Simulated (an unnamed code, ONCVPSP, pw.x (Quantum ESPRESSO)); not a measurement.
# carbon (C): does the ONCV potential hold in the solid?

- Element: carbon (C)
- Generator: ONCVPSP 4.0.1.1 (patched build)
- Type: optimised norm-conserving Vanderbilt (ONCV)
- Functional: PBEsol
- Relativity: scalar-relativistic
- Frozen core: [He]
- Valence charge: 4
- Reference configuration: 2s1.75 2p2.25
- Partial waves: 2s: rc 1.20 bohr, ncon 3, nbas 8, qcut 6.6 1/bohr, 1 projector; 2p: rc 2.70 bohr, ncon 5, nbas 9, qcut 6.2 1/bohr, 2 projectors, debl 1 Ha; d scattering state at 0.44 Ha: rc 2.90 bohr, ncon 4, nbas 7, qcut 3.8 1/bohr, 3 projectors, debl 0.5 Ha
- Local potential: polynomial inside 1.05 bohr (lpopt 5, dvloc0 8 Ha)
- Core correction: Teter function, fcfact 4.75, rcfact 1.4

Atomic tests: cutoffs needed: 16 Ha and 22 Ha (the cutoffs (Ha) at which the residual kinetic energy of the hardest occupied pseudo-wave falls to 1 and 0.1 mHa per electron); ghost test: no bound ghost flagged; no localised positive-energy state flagged; largest excitation error: +590 meV (all-electron minus pseudo) for 2s2 2p0, out of 4 test configurations.

Crystal test: diamond C in pw.x 7.5, no spin, 13³ k-points, Fermi–Dirac smearing 0.01 Ry, cutoffs 55/220 Ry. The reference is all-electron LAPW (unnamed code) with the same functional, mesh and smearing; V0 and B0 come from Birch–Murnaghan fits to the pressures at five volumes. Errors are pseudo minus all-electron; Δ is the rms difference of the E(V) curves that follow from these fits, minima aligned, over ±6 % about the mean V0. Mesh and smearing are coarse, so the numbers serve the comparison and aren't converged zero-temperature values; the lattice is a test structure that the element need not adopt.

```json
{"V (Å³/atom)": "5.318", "P all-electron (GPa)": "26.60", "P pseudo (GPa)": "-57.13"}
{"V (Å³/atom)": "5.458", "P all-electron (GPa)": "13.07", "P pseudo (GPa)": "-63.59"}
{"V (Å³/atom)": "5.598", "P all-electron (GPa)": "1.03", "P pseudo (GPa)": "-69.17"}
{"V (Å³/atom)": "5.738", "P all-electron (GPa)": "-9.69", "P pseudo (GPa)": "-73.99"}
{"V (Å³/atom)": "5.878", "P all-electron (GPa)": "-19.23", "P pseudo (GPa)": "-78.14"}
```

All-electron: a0 = 3.554 Å (V0 = 5.61 Å³/atom), B0 = 450.3 GPa.

Pseudopotential: mean pressure error (GPa): -70.76. The pressure does not cross zero within the volumes sampled, so no fit is given. The largest radius (2.90 bohr) exceeds half the bond length (1.45 bohr), so the spheres overlap, which is one possible source of error among others. This is a poor potential for the solid.

**Question.** At the middle volume, how do free energy and pressure move when the wave cutoff is lowered (ecutrho kept at four times it)?

**Answer.**

```csv
cutoff (Ry),shift of F (meV/atom),shift of P (GPa)
25,+190.8,-17.75
33,+32.6,-5.05
44,+1.2,-0.23
```

The run at the middle volume (84 k-points, 7 iterations) took about 4.1 s on one core of a shared host (Intel(R) Xeon(R) 6975P-C, 192 threads, 378 GiB, load 92).
